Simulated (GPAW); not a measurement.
# AgAu in GPAW: the effect of potentials

The system is AgAu.

```
Ag Au
1.0
     3.05738    0.00000    0.00000
     0.00000    3.05738    0.00000
     0.00000    0.00000    4.29529
Ag Au
1 1
Direct
  0.00000 0.00000 0.00000
  0.50000 0.50000 0.50000
```

The cell was built by a generator and needn't be a form met in nature.

Alike in all runs:

* Program: GPAW 26.7.0
* Task: single point
* Functional: LDA
* Cutoff: 600 eV
* Basis: pw
* k mesh: 9 × 9 × 6
* Occupations: fermi-dirac, width 0.05 eV
* Spin: no spin polarisation

| potentials | pressure (GPa) |
| --- | --- |
| GPAW stock | -18.4 |
| GPAW stock, other valence | -17.9 |
| PAW data sets made by gpaw-setup for the functional | -18.4 |
| JTH PAW 2.0 | ? |

Q: What does the run with potentials JTH PAW 2.0 give?

A: Pressure -19.2 GPa.

Caveats: with these Cu and Au data sets, volumes or pressures lay over 1.5 % or 2 GPa off other programs in two to four cells of ten (some runs); the program truncates these outside data sets (some runs).

The runs don't all hold the same shells in valence.

Time and hardware: 4 timed runs behind this (LDA single point; inputs of 2 atoms) needed 24 to 31 s of wall time each, on one thread of Intel Xeon Platinum 8488C (Sapphire Rapids). The hosts were shared with other jobs, which can slow a run.
